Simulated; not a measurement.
A free-standing honeycomb monolayer of MgO, relaxed with r2SCAN. The sheet's in-plane cell has a = 3.273 Å, b = 3.273 Å (γ = 120.0°), and its outermost atoms lie 0.00 Å apart along the normal. Mg is surrounded by 3 O at 1.89 Å; O is surrounded by 3 Mg at 1.89 Å.

```
Mg O
1.0
     3.27292    0.00000    0.00000
    -1.63646    2.83443    0.00000
     0.00000    0.00000   24.60000
Mg O
1 1
Direct
  0.33333 0.66667 0.33333
  0.66667 0.33333 0.33333
```
Periodic in the plane only; c spans the vacuum.

4 runs of the program on this cell differ in the functional (and in the settings that go with it). Levels are in eV from each run's valence top; v1 is the last filled band, c1 the first empty one.

Run A, mean stress -1.1 N/m (compression positive):
```
point      v5     v3     v1    c1    c2    c3
    Γ  -38.49  -0.99  -0.33  3.45  5.31  6.11
    M  -38.50  -2.39  -0.11  7.56  7.86  8.41
    K  -38.51  -1.73   0.00  8.68  9.08  9.16
```

Run B, mean stress -0.1 N/m (compression positive):
```
point      v5     v3     v1     c1     c2     c3
    Γ  -41.06  -0.98  -0.35   4.83   6.22   6.83
    M  -41.07  -2.47  -0.11   9.06   9.42   9.90
    K  -41.08  -1.80   0.00  10.28  10.73  10.90
```

Run C, mean stress -0.1 N/m (compression positive):
```
point      v5     v3     v1     c1     c2     c3
    Γ  -41.08  -0.99  -0.34   5.57   6.83   7.29
    M  -41.08  -2.49  -0.11   9.82  10.17  10.64
    K  -41.10  -1.81   0.00  11.05  11.49  11.66
```

Run D, mean stress -0.7 N/m (compression positive):
```
point      v5     v3     v1     c1     c2     c3
    Γ  -41.74  -0.98  -0.34   5.96   7.21   7.60
    M  -41.75  -2.46  -0.11  10.24  10.65  11.07
    K  -41.76  -1.81   0.00  11.51  11.97  12.11
```

Q: Match the runs to LDA, HSE06, PBE0, r2SCAN0.

A: A is LDA, B is HSE06, C is PBE0, D is r2SCAN0. In order of the gap: LDA 3.45, HSE06 4.83, PBE0 5.57, r2SCAN0 5.96 eV.

No spin polarisation and no zero-point or thermal motion; the cell was built from a prototype and may be hypothetical.

The stress of a hybrid is loosely converged in these runs.

The meshes of the hybrids are coarse, so their gaps aren't converged to the digits shown.

Wall-clock times with 2 atoms in the input: LDA single point, 2.2 s on 2 threads; PBE band structure, 2.8 s on 2 threads; r2SCAN relaxation, 32 s on one NVIDIA H100 GPU, with 2 threads; r2SCAN0 single point, 35 s on one NVIDIA H100 GPU, with 2 threads; PBE0 single point, 58 s on one NVIDIA H100 GPU, with 2 threads; HSE06 single point, 59 s on one NVIDIA H100 GPU, with 2 threads; PBE relaxation, 71 s on one NVIDIA H100 GPU, with 2 threads. They ran on 2 threads of AMD EPYC 7R13 (Zen 3), plus one NVIDIA H100 GPU for 5 of the runs. This isn't a like-for-like benchmark. The hosts were shared with other jobs. The program was a development build.
